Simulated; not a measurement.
## Relaxing iron (hcp)

The calculation used DFT, PBE, plane waves (420 eV) with PAW, scalar-relativistic.

k-point mesh 14×14×8, Fermi-Dirac smearing 0.05 eV, starting moments 2.50, -2.50 μB. Cell and atoms relax.

Starting structure:

```yaml
crystal:
  lattice:
    - [2.5537576109, 0.0, 0.0]
    - [-1.2768788055, 2.2116189662, 0.0]
    - [0.0, 0.0, 4.1702861787]
  atoms:
    - { symbol: Fe, position: [0.3333333333, 0.6666666667, 0.25], spin: 2.5 }
    - { symbol: Fe, position: [0.6666666667, 0.3333333333, 0.75], spin: -2.5 }
hamiltonian:
  xc: pbe
  pseudopotentials:
    kind: paw
    paw:
      Fe: "pseudopotentials/Fe.paw"
basis:
  ecutwfc: 420
  fft_grid_basis: typed
kpoints:
  mp_grid: { grid: [14, 14, 8], shift: [0, 0, 0] }
magnetization:
  spin_polarized: true
scf:
  occupations: { method: fermi_dirac, width: 0.05 }
relax:
  max_steps: 60
  f_tol: 0.01
  cell: {}
output:
  write_density: true
  write_potential: true
  elf: true
  volumetric_format: npy
```

Question: What cell does the relaxation end in?

Answer: P6_3/mmc with a = 2.462 Å, c = 3.888 Å (c/a = 1.580); 10.20 Å³ per atom against 11.78 at the start (-13.4 %).

Question: How much energy does the relaxation gain?

Answer: 108.1 meV per atom.

Question: Which magnetic state does it end in?

Answer: non-magnetic.

Timing: the PBE relaxation behind this (2 atoms in its input) took 5.5 min of wall time on one thread of Intel Xeon Platinum 8259CL (Skylake/Cascade Lake). Launch command: `dft run input.yaml --threads 1 --pin off --max-ram 3584MiB --backend cpu --events-out ev --progress --plain --runs-dir out`. The host was shared with other jobs. The program was a development build.
